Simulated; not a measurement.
## Two states of TiAu

```
Au Ti
1.0
     3.08633    0.00000    0.00000
     0.00000    3.08633    0.00000
     0.00000    0.00000    6.17265
Au Ti
2 2
Direct
  0.00000 0.00000 0.00000
  0.00000 0.00000 0.50000
  0.50000 0.50000 0.25000
  0.50000 0.50000 0.75000
```

The numbers come from plane-wave PAW DFT: PBE, with U_eff = 4.52 eV on Ti d (all-electron-ortho-atomic projectors), 420 eV, 6×6×3 Γ-centred k points, methfessel-paxton occupations (width 0.281 eV). Nothing was relaxed.

State A: Ti3 along (1.00, 0.03, 0.00), Ti4 along (1.00, -0.03, 0.00) (spinors with spin-orbit coupling). State B: Ti3 along (0.00, 0.00, 1.00), Ti4 along (0.00, 0.00, 1.00) (spinors with spin-orbit coupling).

**Question.** Compare the two self-consistent states.

**Answer.** State A is lower by 1.0 meV an atom at zero smearing. So small a gap isn't resolved on this mesh where a state is a metal.

| state | free energy (meV/atom) | largest moment in a small sphere (μB) | net moment (μB/cell) | gap on mesh (eV) | pressure (GPa) | largest force (eV/Å) |
| --- | --- | --- | --- | --- | --- | --- |
| A | 0.0 | 1.37 | 3.91 | metal | 51.1 | 0.00 |
| B | 0.9 | 1.37 | 3.89 | metal | 51.0 | 0.00 |

Origin: a known structure type with other elements, at an estimated volume, so it need not be a known compound. Caveats: the k mesh is coarse if the cell is a metal; atoms or cell far from equilibrium; wide smearing; the SCF threshold is loose for a stress.

Cost: of two timed runs behind this (inputs of 4 atoms), the shorter took 3.3 min of wall time and the longer 5.8 min, on 2 threads of Arm Neoverse V1. Launch command: `dft run input.yaml --threads 2 --pin off --max-ram 5120MiB --backend cpu --events-out ev --progress --plain --runs-dir out`. The hosts were shared with other jobs. The program was a development build.
